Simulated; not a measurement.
**Strain and the gap of CsVO₃ (cubic perovskite)**

CsVO₃ in the cubic perovskite structure, relaxed with r2SCAN. It is cubic, Pm-3m (No. 221); a = 3.965 Å in the conventional setting, 12.47 Å³ an atom. Cs has 12 O at 2.80 Å; V has 6 O at 1.98 Å; O has 2 V at 1.98 Å and 4 Cs at 2.80 Å.

The axes x, y and z are those of this cell:
```
Cs V O
1.0
     3.96532    0.00000    0.00000
     0.00000    3.96532    0.00000
     0.00000    0.00000    3.96532
Cs V O
1 1 3
Direct
  0.00000 0.00000 0.00000
  0.50000 0.50000 0.50000
  0.50000 0.50000 0.00000
  0.50000 0.00000 0.50000
  0.00000 0.50000 0.50000
```

Unstrained: HSE06 gives a direct gap of 0.521 eV at Γ. Meshes: HSE06 4×4×4. Strains are changes of length per length, and xy shears are angles. After each strain the atoms were relaxed again with r2SCAN within the symmetry that the strain leaves, so tilts or polar shifts that break it weren't tested; points keep the names that they have in the unstrained zone. No spin polarisation. The prototype was imposed, so other structures may be more stable.

Changes of the least gap in eV (an overlap counts as a negative gap):
```json
{"strain": "isotropic -0.5 % on every length", "volume change (%)": "-1.5", "space group": "Pm-3m", "HSE06": "-0.020"}
{"strain": "isotropic +4.0 % on every length", "volume change (%)": "+12.5", "space group": "Pm-3m", "HSE06": "+0.100"}
{"strain": "epitaxial +3.0 % in the xy plane, free normal strain -2.19 %", "volume change (%)": "+3.8", "space group": "P4/mmm", "HSE06": "-0.063"}
{"strain": "xy shear, engineering strain (angle) +2.0 %", "volume change (%)": "0.0", "space group": "Cmmm", "HSE06": "-0.119"}
```

Isotropic -0.5 % on every length. HSE06: the gap goes from 0.521 to 0.501 eV (-0.020 eV). For HSE06, dE_g/d ln V = 1.3 eV over this step.

Isotropic +4.0 % on every length. HSE06: the gap goes from 0.521 to 0.621 eV (+0.100 eV). For HSE06, dE_g/d ln V = 0.9 eV over this step.

Epitaxial +3.0 % in the xy plane, free normal strain -2.19 %. HSE06: the gap goes from 0.521 to 0.458 eV (-0.063 eV); with HSE06 the top three valence levels at Γ, degenerate before, become 1+2 from the top over 76 meV.

Xy shear, engineering strain (angle) +2.0 %. HSE06: the gap goes from 0.521 to 0.402 eV (-0.119 eV); with HSE06 the top three valence levels at Γ, degenerate before, become 1+1+1 from the top over 193 meV.

The runs are scalar-relativistic, without spin-orbit coupling.

The meshes of the hybrids are coarse, so their gaps aren't converged to the digits shown.

The splittings at Γ are without spin-orbit coupling, which regroups them where it is of like size or larger.

Run times: 5 timed runs behind this (HSE06 single point; inputs of 5 atoms) took 75 s to 1.8 min of wall time each (median 87 s), on 2 threads of Arm Neoverse V1. Launch command: `dft run input.yaml --threads 2 --pin off --max-ram 2211MiB --backend cpu --events-out ev --progress --plain --runs-dir out`. The hosts were shared, and the program was a development build.
